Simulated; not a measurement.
**Competing defect configurations in zincblende BAs, charge 0**

Calculated with an electronic-structure code (density functional theory, PAW, plane waves); no spin–orbit coupling unless a column names it. Supercell B30Ca2As32, charge 0, a = 9.536 Å, b = 9.536 Å, c = 9.536 Å, α = 90.00°, β = 90.00°, γ = 90.00°, the single k point (¼, ¼, ¼) without its symmetry partners. All starts hold the same atoms, so total energies compare directly. Each was relaxed with PBEsol in a fixed cell.

Starts (places in fractions of the cell):
- start 1: Ca started on a B site and Ca started on a B site, 5.84 Å apart on the ideal sites at (0.500, 0.500, 0.500; 0.250, 0.250, 0.000)
- start 2: Ca started on a B site and Ca started on a B site, 8.26 Å apart on the ideal sites at (0.500, 0.500, 0.500; 0.000, 0.000, 0.000)
- start 3: Ca started on a B site and Ca started on a B site, 4.77 Å apart on the ideal sites at (0.500, 0.500, 0.500; 0.000, 0.500, 0.500)

Which start is likely to end lowest, and by about how much?

PBEsol: start 1, by 0.48 eV over the next.

| start | PBEsol energy above the lowest (eV) | moment (μB; PBEsol) | nearest atoms at the end (Å) |
| --- | --- | --- | --- |
| start 1 | 0.00 | 0.0‡ | As 2.47, As 2.47, As 2.48, B 2.61 |
| start 2 | 0.65 | 2.0 | As 2.48, As 2.48, As 2.48, B 2.63 |
| start 3 | 0.48 | 0.0 | As 2.44, As 2.44, As 2.69, B 2.74 |

By PBEsol the Boltzmann weight of the second against the lowest is about 0.004 at 1000 K, before site counts and vibrations. In start 3 the two lie half a cell apart, so each meets a partner on both sides. In start 3 an atom moved over 1.2 Å, so the end is another structure than the start's name says. The ends differ in spin, and semilocal functionals are unreliable for the order of spin states.

Nearest atoms count from the first placed atom, else from the first vacant site. Each end is a point of small forces, not tested as a minimum, and a lower structure may exist that no start reached.

‡ the moment ended far from its start, and no run at another spin was made to compare.

Run times: 3 timed runs behind this (inputs of 64 atoms) needed 11 to 14 s of wall time each, on one NVIDIA GB200 GPU, with 8 threads of Arm Neoverse V2. Launch command: `dft run in.yaml --threads 8 --pin off --max-ram 118750MiB --runs-dir r --events-out ev --progress --plain --backend cuda --devices 0, --max-vram 170GiB`. The hosts were shared, and the program was a development build.
